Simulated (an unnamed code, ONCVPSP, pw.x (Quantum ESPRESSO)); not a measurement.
## From atom to crystal: ONCV potential for zinc (Zn)

Zn, optimised norm-conserving Vanderbilt (ONCV), made with ONCVPSP 4.0.1.1 (patched build) (PBE, scalar-relativistic). Core [Ar], reference 3d10 4s2. Waves: 4s: rc 2.15 bohr, ncon 5, nbas 9, qcut 3 1/bohr, 2 projectors, debl 3.8 Ha; p scattering state at 0.03 Ha: rc 2.30 bohr, ncon 4, nbas 9, qcut 3.4 1/bohr, 2 projectors, debl 2.9 Ha; 3d: rc 1.55 bohr, ncon 3, nbas 8, qcut 11.4 1/bohr, 2 projectors, debl 0.3 Ha. Local part: polynomial inside 1.04 bohr (lpopt 4, dvloc0 1 Ha). Core correction: polynomial model core, fcfact 0.3.

In the p channel the program set the typed energies aside and used 0.050, 2.950 Ha. In the d channel the program set the typed energies aside and used -0.373, 0.250 Ha.

Atomic tests: cutoffs needed: 47 Ha and 53 Ha (the cutoffs (Ha) at which the residual kinetic energy of the hardest occupied pseudo-wave falls to 1 and 0.1 mHa per electron); ghost test: no bound ghost flagged; GHOST(+) flagged for s at 99.1 eV, p at 142.6 eV; largest excitation error: -81 meV (all-electron minus pseudo) for 3d9 4s0, out of 4 test configurations.

Crystal test: bcc Zn in pw.x 7.5, no spin, 15³ k-points, Fermi–Dirac smearing 0.01 Ry, cutoffs 125/500 Ry. The reference is all-electron LAPW (unnamed code) with the same functional, mesh and smearing; V0 and B0 come from Birch–Murnaghan fits to the pressures at five volumes. Errors are pseudo minus all-electron; Δ is the rms difference of the E(V) curves that follow from these fits, minima aligned, over ±6 % about the mean V0. Mesh and smearing are coarse, so the numbers serve the comparison and aren't converged zero-temperature values; the lattice is a test structure that the element need not adopt.

All-electron: a0 = 3.134 Å (V0 = 15.39 Å³/atom), B0 = 64.0 GPa.

Q: How far does the potential miss the all-electron equation of state?

A: mean pressure error (GPa): +0.23; a0 (Å): 3.138; a0 error (%): +0.15; B0 error (%): -7.8; Δ (meV/atom): 1.0.

| V (Å³/atom) | P all-electron (GPa) | P pseudo (GPa) |
| --- | --- | --- |
| 14.468 | 4.67 | 4.73 |
| 14.848 | 2.51 | 2.67 |
| 15.229 | 0.67 | 0.91 |
| 15.610 | -0.89 | -0.57 |
| 15.990 | -2.22 | -1.81 |

Q: At the middle volume, how do free energy and pressure move when the wave cutoff is lowered (ecutrho kept at four times it)?

A:

```csv
cutoff (Ry),shift of F (meV/atom),shift of P (GPa)
56,+40151.5,-1423.73
75,+5115.7,-344.91
```

The run at the middle volume (120 k-points, 9 iterations) took about 1.8 min on one core of a shared host (Neoverse-N1, 64 threads, 124 GiB, load 52).
